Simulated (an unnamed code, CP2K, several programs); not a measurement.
Energy against volume for In2SbAs, ordered on the wurtzite lattice (P3m1) with 4 atoms a cell, at fixed shape and fractional coordinates, computed by several methods (PBE and r2SCAN, where shown, with plane waves in the unnamed code); the cell shown is that of r2SCAN. With free coordinates or axes held, a curve is too stiff, and on another method's shape its minimum isn't the method's own volume. The symmetry is P3m1 (No. 156, trigonal); conventional cell a = 4.470 Å, c = 7.360 Å, 31.84 Å³ an atom. As has 4 In at 2.65–2.71 Å; Sb has 4 In at 2.79–2.84 Å; In has 1 As at 2.65 Å and 3 Sb at 2.79 Å; In has 3 As at 2.71 Å and 1 Sb at 2.84 Å. No spin polarisation. The prototype was imposed, so other structures may be more stable. Energies count from each curve's lowest point; fits are third-order Birch-Murnaghan.

```cif
data_structure
_symmetry_space_group_name_H-M 'P 1'
_symmetry_Int_Tables_number 1
_cell_length_a 4.4702
_cell_length_b 4.4702
_cell_length_c 7.3600
_cell_angle_alpha 90.000
_cell_angle_beta 90.000
_cell_angle_gamma 120.000
_cell_volume 127.37
loop_
_atom_site_label
_atom_site_type_symbol
_atom_site_fract_x
_atom_site_fract_y
_atom_site_fract_z
_atom_site_occupancy
As1 As 0.66667 0.33333 0.00088 1
Sb1 Sb 0.33333 0.66667 0.49751 1
In1 In 0.66667 0.33333 0.64038 1
In2 In 0.33333 0.66667 0.11123 1
```

r2SCAN, on the shape of its own relaxed cell:

| V (Å³/atom) | E (meV/atom) |
| --- | --- |
| 29.932 | 19.84 |
| 30.887 | 4.66 |
| 31.842 | 0.00 |
| 32.797 | 4.20 |
| 33.753 | 15.86 |

V₀ = 31.84 Å³ an atom and B₀ = 49 GPa.

PBE/DZVP (CP2K), on the shape of the cell shown:

| V (Å³/atom) | E (meV/atom) |
| --- | --- |
| 28.021 | 157.42 |
| 29.932 | 57.31 |
| 31.842 | 9.91 |
| 33.753 | 0.00 |
| 35.663 | 16.91 |

V₀ = 33.40 Å³ an atom and B₀ = 41 GPa.

PBE/SZV (CP2K), on the shape of the cell shown:
```csv
V (Å³/atom),E (meV/atom)
28.021,212.79
29.932,87.88
31.842,22.52
33.753,0.00
35.663,8.50
```
V₀ = 34.09 Å³ an atom and B₀ = 43 GPa.

light PBE (260 eV and a coarse mesh), on the shape of the cell shown:

| V (Å³/atom) | E (meV/atom) |
| --- | --- |
| 29.295 | 80.13 |
| 30.568 | 38.66 |
| 31.842 | 13.40 |
| 33.116 | 4.81 |
| 34.389 | 0.00 |
| 35.663 | 14.69 |

The points scatter about the fit by more than 0.3 meV an atom, since at so low a cutoff the number of plane waves jumps with the volume, so no fit is quoted.

PBE, on the shape of its own relaxed cell:
```
V (Å³/atom)  E (meV/atom)
     31.051         17.27
     32.042          4.03
     33.033          0.00
     34.024          3.68
     35.015         13.82
```
V₀ = 33.03 Å³ an atom and B₀ = 41 GPa.

Wall time of the runs with 4 atoms in the input, where recorded: PBE single point in the unnamed code (11 runs), 1.7 to 5.3 s each; r2SCAN single point in the unnamed code (5 runs), 9.8 to 12 s each. They ran on 2 threads of Intel Xeon Platinum 8259CL (Skylake/Cascade Lake). Each time covers all that its run computed. The hosts were shared, and the unnamed code was a development build.
